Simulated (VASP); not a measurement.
TiPbO4:

```
Ti Pb O
1.0
     3.46724   -3.39565    0.07383
     3.55921    3.48710    0.02634
     0.09270   -0.04370    6.31076
Ti Pb O
2 2 8
Direct
  0.44437 0.47494 0.25037
  0.47872 0.41471 0.75081
  0.03099 0.99811 0.98958
  0.93554 0.00254 0.51505
  0.19221 0.23204 0.24596
  0.21734 0.24349 0.75531
  0.80515 0.81015 0.25603
  0.76026 0.78984 0.75107
  0.68883 0.32015 0.99476
  0.64717 0.39051 0.55564
  0.32968 0.69667 0.97590
  0.30515 0.67712 0.51697
```

The cell was built by a generator and needn't be a form met in nature.

- Program: VASP 6.6.1
- Task: relaxation of cell and atoms
- Functional: PBE
- Potentials or basis: VASP PAW PBE potentials, release 64 (Ti_sv, Pb_d, O)
- Cutoff: 520 eV
- k mesh: 5 × 5 × 4
- Occupations: gaussian, width 0.15 eV
- Spin: no spin polarisation

At the start: pressure 22.5 GPa; volume 12.71 Å³/atom.

**Question.** How do energy, volume and symmetry change on relaxing?

**Answer.** Over 31 steps the energy falls by 627.6 meV/atom and the volume is 12.84 Å³/atom (+1.0 %); space group Cmc2_1 (No. 36, to 0.05 Å).

The path:
| step | energy change (eV) | largest force (eV/Å) | pressure (GPa) | volume (Å³) |
| --- | --- | --- | --- | --- |
| 1 | 0.0000 | 22.1484 | 22.52 | 152.53 |
| 2 | 4.6308 | 34.9867 | 0.11 | 194.49 |
| 3 | -4.9154 | 3.9907 | -6.72 | 167.33 |
| 4 | -5.0883 | 3.8486 | -7.65 | 166.08 |
| 5 | -5.4360 | 3.7112 | -1.76 | 159.23 |
| 6 | -5.4751 | 3.5218 | -4.47 | 161.57 |
| 7 | -5.4873 | 3.5298 | -3.74 | 160.86 |
| 8 | -6.7413 | 1.4621 | -0.90 | 156.26 |
| 9 | -6.7581 | 1.7778 | -0.24 | 155.70 |
| 10 | -7.1358 | 0.9284 | -0.16 | 154.14 |
| 11 | -7.2048 | 1.8347 | 0.66 | 153.01 |
| 12 | -6.8004 | 0.6231 | 0.41 | 152.71 |
| 13 | -7.4108 | 0.6122 | 0.39 | 152.69 |
| 14 | -7.4662 | 0.4718 | -0.21 | 153.10 |
| 15 | -7.4785 | 0.3728 | -0.56 | 153.41 |
| 16 | -7.4962 | 0.2553 | 0.24 | 152.83 |
| 17 | -7.4978 | 0.2602 | 0.63 | 152.59 |
| 18 | -7.5077 | 0.1858 | 0.05 | 153.15 |
| 19 | -7.5089 | 0.1980 | -0.21 | 153.41 |
| 20 | -7.5164 | 0.1776 | -0.03 | 153.40 |
| 21 | -7.5198 | 0.1792 | 0.19 | 153.38 |
| 22 | -7.5244 | 0.1742 | -0.09 | 153.72 |
| 23 | -7.5244 | 0.1816 | -0.08 | 153.73 |
| 24 | -7.5278 | 0.1003 | -0.08 | 153.87 |
| 25 | -7.5280 | 0.0949 | -0.09 | 153.91 |
| 26 | -7.5294 | 0.1016 | 0.24 | 153.78 |
| 27 | -7.5294 | 0.0828 | 0.22 | 153.79 |
| 28 | -7.5304 | 0.0459 | -0.02 | 154.06 |
| 29 | -7.5304 | 0.0576 | -0.05 | 154.10 |
| 30 | -7.5307 | 0.0360 | -0.11 | 154.12 |
| 31 | -7.5307 | 0.0295 | -0.11 | 154.11 |

Final structure:
```yaml
crystal:
  lattice:
    - [3.40576, -3.49747, 0.00064]
    - [3.41455, 3.50497, -0.00049]
    - [0.00429, -0.00093, 6.45389]
  atoms:
    - { symbol: Ti, position: [0.46912, 0.52110, 0.28410] }
    - { symbol: Ti, position: [0.50307, 0.48736, 0.78436] }
    - { symbol: Pb, position: [0.00005, 0.99115, 0.99991] }
    - { symbol: Pb, position: [0.97160, 0.01838, 0.49999] }
    - { symbol: O, position: [0.19822, 0.21532, 0.25043] }
    - { symbol: O, position: [0.19976, 0.21386, 0.75003] }
    - { symbol: O, position: [0.77317, 0.79430, 0.24985] }
    - { symbol: O, position: [0.77554, 0.79209, 0.75030] }
    - { symbol: O, position: [0.67741, 0.31510, 0.98941] }
    - { symbol: O, position: [0.65711, 0.33385, 0.50528] }
    - { symbol: O, position: [0.31454, 0.67390, 0.00487] }
    - { symbol: O, position: [0.29582, 0.69385, 0.48892] }
```

Time and hardware: the PBE cell relaxation behind this (12 atoms in its input) took 36 min of wall time on 4 MPI ranks of Intel Xeon Platinum 8488C (Sapphire Rapids). Launch command: `mpirun -np 4 vasp_std > vasp.out`. The host was shared, so the time is rough.
